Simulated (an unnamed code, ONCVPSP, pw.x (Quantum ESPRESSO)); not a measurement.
**Equation-of-state test of one ONCV potential (arsenic (As))**

* Element: arsenic (As)
* Generator: ONCVPSP 4.0.1.1 (patched build)
* Type: optimised norm-conserving Vanderbilt (ONCV)
* Functional: PBEsol
* Relativity: scalar-relativistic
* Frozen core: [Ar] 3d10
* Valence charge: 5
* Reference configuration: 4s2 4p3
* Partial waves: 4s: rc 1.70 bohr, ncon 4, nbas 8, qcut 4.8 1/bohr, 2 projectors, debl 3.8 Ha; 4p: rc 1.90 bohr, ncon 5, nbas 9, qcut 4.6 1/bohr, 1 projector; d scattering state at 0.44 Ha: rc 1.95 bohr, ncon 3, nbas 6, qcut 5.1 1/bohr, 2 projectors, debl 0.7 Ha
* Local potential: polynomial inside 1.20 bohr (lpopt 4, dvloc0 8 Ha)
* Core correction: none

Atomic tests: cutoffs needed: 9.8 Ha and 18 Ha (the cutoffs (Ha) at which the residual kinetic energy of the hardest occupied pseudo-wave falls to 1 and 0.1 mHa per electron) The cutoffs count occupied waves only; projector 2 of the d channel, the hardest unoccupied one, needs 39 Ha at the loose tolerance.; ghost test: ghosts flagged at negative energy: d at -1799.9 eV; GHOST(+) flagged for s at 260.1 eV; a true bound ghost makes a file unfit for plane-wave use; largest excitation error: -70 meV (all-electron minus pseudo) for 4s2 4p0, out of 4 test configurations.

Crystal test: sc As in pw.x 7.5, no spin, 12³ k-points, Fermi–Dirac smearing 0.01 Ry, cutoffs 45/180 Ry. The reference is all-electron LAPW (unnamed code) with the same functional, mesh and smearing; V0 and B0 come from Birch–Murnaghan fits to the pressures at five volumes. Errors are pseudo minus all-electron; Δ is the rms difference of the E(V) curves that follow from these fits, minima aligned, over ±6 % about the mean V0. Mesh and smearing are coarse, so the numbers serve the comparison and aren't converged zero-temperature values; the lattice is a test structure that the element need not adopt.

All-electron: a0 = 2.693 Å (V0 = 19.52 Å³/atom), B0 = 85.3 GPa.

Problem. How far does the potential miss the all-electron equation of state?

Solution. converged, but broken (pressure over 100 GPa off). The pressure does not cross zero within the volumes sampled, so no fit is given. The pseudo pressure rises with volume over part of the range, a mechanical instability. Note: ghosts flagged at negative energy: d at -1799.9 eV; GHOST(+) flagged for s at 260.1 eV. A true bound ghost makes a file unfit for plane-wave use. A pressure error of this size marks a broken potential; the numbers have no physical meaning.

```
V (Å³/atom)  P all-electron (GPa)  P pseudo (GPa)
     18.635                  4.39        -3026.45
     19.126                  1.83        -1750.36
     19.616                 -0.40        -1118.03
     20.106                 -2.35        -1328.03
     20.597                 -4.07        -1464.79
```

Problem. At the middle volume, how do free energy and pressure move when the wave cutoff is lowered (ecutrho kept at four times it)?

Solution.

```tsv
cutoff (Ry)	shift of F (meV/atom)	shift of P (GPa)
20	+4864127.9	+1091.54
27	+3284535.3	-61009.93
36	+369992.1	-28450.74
```

The run at the middle volume (84 k-points, 7 iterations) took about 8.6 s on one core of a shared host (Neoverse-N1, 64 threads, 124 GiB, load 56).
